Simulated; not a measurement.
A single-point calculation of an ordered 8-atom cell of ZnSnN2 on the rocksalt lattice (Pmmn) with the program, at the level PBE0. The geometry is the r2SCAN minimum.

```yaml
crystal:
  lattice:
    - [3.2102348802, 0.0, 0.0]
    - [0.0, 4.2915871166, 0.0]
    - [0.0, 0.0, 6.5800481296]
  atoms:
    - { symbol: Zn, position: [0.0, 0.0, 0.9006279581] }
    - { symbol: "N", position: [0.0, 0.5, 0.8658461588] }
    - { symbol: Zn, position: [0.5, 0.5, 0.0993720419] }
    - { symbol: "N", position: [0.5, 0.0, 0.1341538412] }
    - { symbol: Sn, position: [0.0, 0.0, 0.362476908] }
    - { symbol: "N", position: [0.0, 0.5, 0.4031389688] }
    - { symbol: Sn, position: [0.5, 0.5, 0.637523092] }
    - { symbol: "N", position: [0.5, 0.0, 0.5968610312] }
kpoints:
  mp_grid: { grid: [4, 4, 2] }
  band_path:
    path:
      - [0.0, 0.0, 0.0]
      - [0.5, 0.0, 0.0]
      - [0.5, 0.5, 0.0]
      - [0.0, 0.5, 0.0]
      - [0.0, 0.0, 0.5]
      - [0.5, 0.0, 0.5]
      - [0.5, 0.5, 0.5]
      - [0.0, 0.5, 0.5]
      - [0.145833, 0.466146, -0.5]
    npoints: 1
hamiltonian:
  xc: pbe0
scf:
  occupations: { method: fixed }
  n_extra_bands: 6
output:
  forces: true
  stress: true
  eigenvalues: true
```

In the abridged output below, numbers in square brackets stand for lines, or ends of lines, that were taken out.
```
scf.n_extra_bands = 6 over 36 filled bands (N_el = 72.0): the run solves 42 bands
Functional definition: PBE0
Crystal: 8 atoms, lattice volume = 90.653 Å³
Basis set: ecut = 420 eV, 1757 PW (Γ)
Symmetry: 8 space group operations
Space group: Pmmn (ITA 59)
k-points: 18 of 32
Exchange kernel: α = 0.2500, full range, Wigner–Seitz truncation, v(0) = 6911.8839 eV·Å³, q-mesh 4×4×2
hybrid outer 1: dexx = +6.382e-2 eV, tail = 2.31e-4 eV
hybrid outer 2: dexx = +7.935e-6 eV, tail = 1.24e-7 eV, Δε = 5.12e-3 eV, ΔF = 7.40e-3 eV/Å
hybrid outer 3: dexx = +5.342e-9 eV, tail = 1.31e-9 eV, Δε = 1.35e-4 eV, ΔF = 1.86e-4 eV/Å
hybrid SCF converged: 3 outer / 18 inner (+5 warm-up)
Free energy (F): -20226.612069 eV
[1]
--- Forces (eV/Å), atoms counted from 1 ---
[2]
--- Stress (GPa, compression-positive) ---
       -1.775169       0.000000       0.000000
        0.000000      -2.252513       0.000000
        0.000000       0.000000      -1.436942
  P = ⅓ Tr σ = -1.8215 GPa (-18.215 kbar)
--- Band table (eV; the first three rows and the last of 18) ---
[3]
```

The rows of the band table are 0: (0, 0, 0) = Γ, 1: (0, 0, -1/2) = Z, 2: (0, 1/4, 0), 17: (-1/2, -1/2, -1/2) = R.

**Question.** What stood in the gaps? They hold the Fermi energy and the band table, the forces.

**Answer.**
```
[1]
Fermi energy:    11.486705 eV
[2]
  atom   1  Zn      0.00000      0.00000    -0.00011
  atom   2  N       0.00000      0.00000    -0.18972
  atom   3  Zn      0.00000      0.00000      0.00011
  atom   4  N       0.00000      0.00000      0.18972
  atom   5  Sn      0.00000      0.00000      0.03426
  atom   6  N       0.00000      0.00000      0.14526
  atom   7  Sn      0.00000      0.00000    -0.03426
  atom   8  N       0.00000      0.00000    -0.14526
[3]
  k-point 0: bands = […, 8.4372, 10.5935, 10.6147, 10.7682, 10.8587, 11.2876, 14.0168, 14.1680, 18.8583, 19.2988, …]
  k-point 1: bands = […, 8.6625, 9.5378, 9.5393, 10.2155, 11.2413, 11.2698, 15.8005, 16.2973, 16.9014, 17.1483, …]
  k-point 2: bands = […, 9.6101, 10.3583, 10.3970, 10.5636, 10.9531, 11.2761, 15.5943, 16.0359, 18.0946, 18.2192, …]
  k-point 17: bands = […, 9.2612, 9.2612, 9.6906, 9.6906, 10.4774, 10.4774, 18.5213, 18.5213, 19.1920, 19.1920, …]
```
The trailing digits, and the zero of the energies, depend on the potentials and thresholds.

PBE0 gives an indirect gap of 2.34 eV, from k = (0.146, 0.466, -1/2) to Γ; the least direct gap is 2.73 eV at Γ. Edges are sought over the mesh and the listed points. The mean pressure at these positions is -1.8 GPa, compression counted positive. The stress of a hybrid is loosely converged here. The largest force is 0.19 eV/Å.

It took 52 s on 1 × NVIDIA H100 80GB HBM3 with 2 threads of AMD EPYC 7R13 Processor (Zen 3), with other jobs on the host, load about 3.4 per core; peak host memory 2.4 GiB.

The calculation is spin-unpolarised, and the structure need not be a phase that has been made.

No spin-orbit coupling is included; it can move band edges with weight on the heavy atoms by tenths of an eV.

The meshes of the hybrids are coarse, so their gaps aren't converged to the digits shown.
